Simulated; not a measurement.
# EuS (rocksalt type): a relaxation

Wanted: a converged relaxation for EuS (rocksalt type), and a check of what comes out. The structure is shown as the input types it.

Program: an electronic-structure code. Level of theory: DFT, PBE, PAW with the program's default frozen-core files, scalar-relativistic. These are calculated values, not measurements.

**1. Running it**

input.yaml

```yaml
crystal:
  lattice:
    - [0.0, 2.7833783903, 2.7833783903]
    - [2.7833783903, 0.0, 2.7833783903]
    - [2.7833783903, 2.7833783903, 0.0]
  atoms:
    - { symbol: eu, position: [0.0, 0.0, 0.0], spin: 7.0 }
    - { symbol: S, position: [0.5, 0.5, 0.5] }
magnetization:
  spin_polarized: true
kpoints:
  mp_grid: { grid: [10, 10, 10] }
scf:
  occupations: { method: fermi_dirac, width: 0.08 }
  max_iter: 100
hamiltonian:
  xc: pbe
  pseudopotentials: { kind: paw }
output:
  forces: true
  stress: true
relax:
  f_tol: 0.005
  max_steps: 80
  cell: {}
```

Started as:

```
> dft run input.yaml --threads 1 --pin off --max-ram 3072MiB --backend cpu --events-out ev --progress --plain --runs-dir out
```

Q: Will this input give a usable result? If not, why, and what should change?

The program refused the input before any cycle. The line that matters: «line 7 column 17: `eu` is not an element symbol (H … Og, case-exact)»

One of the atoms is labelled with something that isn't a chemical symbol in the accepted spelling.

Fix: mend the symbol.

Cost: the run behind this (2 atoms in its input) lasted 0.03 s of wall time on one thread (processor not recorded). The program was a development build.
